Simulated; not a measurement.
A relaxation of cell and atoms of SrO, h-MgO type with a plane-wave code, at the level PBEsol. It starts from a supercell of the PBEsol minimum, slightly strained and with each coordinate displaced at random by about 0.03 Å.

```yaml
crystal:
  lattice:
    - [8.440288132, 0.1105502783, 0.0464740896]
    - [-2.0622023583, 3.630203914, -0.0351922155]
    - [0.0280370049, -0.0328433702, 4.9860872251]
  atoms:
    - { symbol: Sr, position: [0.1712102731, 0.6684662479, 0.2549519151] }
    - { symbol: Sr, position: [0.3326589021, 0.3571396643, 0.7574121817] }
    - { symbol: O, position: [0.325094129, 0.326551656, 0.2533150872] }
    - { symbol: O, position: [0.1658287231, 0.6645286885, 0.7469156437] }
    - { symbol: Sr, position: [0.6721253021, 0.6539680108, 0.2554895788] }
    - { symbol: Sr, position: [0.8290670616, 0.3230325108, 0.7478097477] }
    - { symbol: O, position: [0.8320088273, 0.3500406171, 0.2513520172] }
    - { symbol: O, position: [0.6685220851, 0.6765511495, 0.7504778093] }
kpoints:
  mp_grid: { grid: [6, 6, 4] }
hamiltonian:
  xc: pbesol
scf:
  occupations: { method: fermi_dirac, width: 0.05 }
relax:
  f_tol: 0.01
  cell: {}
  max_steps: 120
```

The trajectory has 7 recorded frames, each with positions in Å and forces in eV/Å. The last, and any step after a large change of cell, is solved on a basis re-selected at its cell; pressure is positive in compression.

Step 1: energy 0.0 meV/atom from step 1, largest force component 1.103 eV/Å, pressure +3.48 GPa
```xyz
8
Lattice="8.4403 0.1105 0.0465 -2.0622 3.6302 -0.0352 0.0280 -0.0328 4.9861" Properties=species:S:1:pos:R:3:forces:R:3 pbc="T T T"
Sr    0.0737    2.4372    1.2556   -0.7565    0.1331   -0.1002
Sr    2.0925    1.3084    3.7794    0.6000   -0.6191   -0.1522
O     2.0776    1.2131    1.2667    0.6264    0.1228    0.0354
O     0.0502    2.4062    3.7085   -0.3967    0.3158    0.1585
Sr    4.3315    2.4400    1.2821   -1.1030    0.5489   -0.1950
Sr    6.3524    1.2398    3.7558    0.3787    0.4164    0.2058
O     6.3076    1.3544    1.2796    0.7739   -0.6122   -0.0262
O     4.2684    2.5053    3.7492   -0.1229   -0.3055    0.0738
```

Step 2: energy -13.7 meV/atom from step 1, largest force component 0.579 eV/Å, pressure -1.60 GPa
```xyz
8
Lattice="8.5113 0.0666 -0.0385 -2.0989 3.6652 0.0256 -0.0234 0.0225 5.1514" Properties=species:S:1:pos:R:3:forces:R:3 pbc="T T T"
Sr   -0.0938    2.5120    1.3288    0.4874   -0.2100   -0.0974
Sr    2.1869    1.2027    3.8436   -0.0387    0.4363    0.1268
O     2.0674    1.3050    1.2672   -0.0353   -0.2496    0.0736
O     0.0889    2.4247    3.8718   -0.3147    0.0910    0.0143
Sr    4.2056    2.5004    1.2750   -0.0656    0.1606    0.1954
Sr    6.4618    1.3098    3.8989   -0.5790   -0.1760   -0.3054
O     6.2807    1.3145    1.3213    0.5196   -0.0249   -0.1541
O     4.2857    2.5229    3.8394    0.0264   -0.0275    0.1468
```

Task: Estimate where the relaxation ends.

Result:
Step 3: energy -33.5 meV/atom from step 1, largest force component 0.011 eV/Å, pressure 0.00 GPa
```xyz
8
Lattice="8.4852 0.0187 0.0052 -2.1131 3.6609 -0.0029 0.0031 -0.0022 5.0965" Properties=species:S:1:pos:R:3:forces:R:3 pbc="T T T"
Sr   -0.0040    2.4431    1.2851    0.0097    0.0079   -0.0028
Sr    2.1265    1.2290    3.8354   -0.0103   -0.0023   -0.0067
O     2.1194    1.2279    1.2837    0.0066    0.0025    0.0094
O     0.0044    2.4421    3.8317   -0.0089    0.0053    0.0034
Sr    4.2317    2.4668    1.2881    0.0007    0.0035   -0.0051
Sr    6.3602    1.2520    3.8381   -0.0012    0.0001   -0.0037
O     6.3526    1.2541    1.2895    0.0074   -0.0107   -0.0021
O     4.2377    2.4687    3.8337   -0.0041   -0.0063    0.0075
```

Step 4: energy -33.6 meV/atom from step 1, largest force component 0.001 eV/Å, pressure -0.01 GPa
```xyz
8
Lattice="8.4721 0.0224 0.0034 -2.1083 3.6617 -0.0024 0.0020 -0.0022 5.1016" Properties=species:S:1:pos:R:3:forces:R:3 pbc="T T T"
Sr   -0.0048    2.4518    1.2856    0.0004    0.0009    0.0001
Sr    2.1182    1.2344    3.8378   -0.0007    0.0005    0.0000
O     2.1152    1.2352    1.2869    0.0000    0.0004    0.0003
O    -0.0016    2.4507    3.8365   -0.0007    0.0009   -0.0002
Sr    4.2295    2.4661    1.2874    0.0006   -0.0002   -0.0001
Sr    6.3524    1.2486    3.8395   -0.0001   -0.0007    0.0000
O     6.3492    1.2498    1.2888    0.0011   -0.0009   -0.0002
O     4.2325    2.4654    3.8382   -0.0005   -0.0009    0.0001
```

Step 5: energy -35.2 meV/atom from step 1, largest force component 0.001 eV/Å, pressure +0.13 GPa
```xyz
8
Lattice="8.4721 0.0224 0.0034 -2.1083 3.6617 -0.0024 0.0020 -0.0022 5.1016" Properties=species:S:1:pos:R:3:forces:R:3 pbc="T T T"
Sr   -0.0048    2.4518    1.2856    0.0002    0.0009    0.0001
Sr    2.1182    1.2344    3.8378   -0.0006    0.0005    0.0000
O     2.1152    1.2352    1.2869    0.0003    0.0004    0.0003
O    -0.0016    2.4507    3.8365   -0.0010    0.0009   -0.0002
Sr    4.2295    2.4661    1.2874    0.0004   -0.0002   -0.0001
Sr    6.3524    1.2486    3.8395    0.0000   -0.0007    0.0000
O     6.3492    1.2498    1.2888    0.0014   -0.0009   -0.0002
O     4.2325    2.4654    3.8382   -0.0007   -0.0009    0.0001
```

Step 6: energy -35.2 meV/atom from step 1, largest force component 0.000 eV/Å, pressure +0.01 GPa
```xyz
8
Lattice="8.4712 0.0061 0.0003 -2.1151 3.6663 -0.0002 0.0002 -0.0002 5.1088" Properties=species:S:1:pos:R:3:forces:R:3 pbc="T T T"
Sr   -0.0080    2.4541    1.2884    0.0002    0.0000   -0.0003
Sr    2.1110    1.2330    3.8429   -0.0004   -0.0002    0.0003
O     2.1103    1.2330    1.2885    0.0000    0.0003    0.0001
O    -0.0073    2.4540    3.8428   -0.0002    0.0003   -0.0001
Sr    4.2272    2.4578    1.2886    0.0002    0.0000   -0.0003
Sr    6.3462    1.2367    3.8431   -0.0002    0.0000    0.0003
O     6.3455    1.2369    1.2887    0.0002   -0.0003    0.0002
O     4.2278    2.4578    3.8430    0.0002   -0.0001   -0.0001
```

Step 7: energy -35.3 meV/atom from step 1, largest force component 0.000 eV/Å, pressure +0.01 GPa
```xyz
8
Lattice="8.4712 0.0061 0.0003 -2.1151 3.6663 -0.0002 0.0002 -0.0002 5.1088" Properties=species:S:1:pos:R:3:forces:R:3 pbc="T T T"
Sr   -0.0080    2.4541    1.2884    0.0001    0.0000   -0.0003
Sr    2.1110    1.2330    3.8429   -0.0003   -0.0001    0.0003
O     2.1103    1.2330    1.2885    0.0001    0.0003    0.0001
O    -0.0073    2.4540    3.8428   -0.0003    0.0003   -0.0001
Sr    4.2272    2.4578    1.2886    0.0002    0.0000   -0.0003
Sr    6.3462    1.2367    3.8431   -0.0002   -0.0001    0.0003
O     6.3455    1.2369    1.2887    0.0003   -0.0003    0.0002
O     4.2278    2.4578    3.8430    0.0001   -0.0001   -0.0001
```

The walk took 5 steps, besides SCFs solved again on a fresh basis, and changed the volume by +3.1 %. The last SCF, on a fresh basis, lies 35.3 meV an atom below the first. Final cell: the symmetry is P6_3/mmc (No. 194, hexagonal); a = 4.234 Å, c = 5.109 Å in the conventional setting, 19.84 Å³ an atom. Around Sr lie 5 O at 2.45–2.55 Å; around O lie 5 Sr at 2.45–2.55 Å.

Run as `dft run input.yaml --threads 2 --pin off --max-ram 2211MiB --backend cpu --events-out ev --progress --plain --runs-dir out`. Wall time 4 min on 2 threads of Intel(R) Xeon(R) Processor @ 2.50GHz (Skylake/Cascade Lake) (shared host); peak host memory 0.65 GiB.

Simulation only: spin-unpolarised, and no claim that this is the phase found in nature.
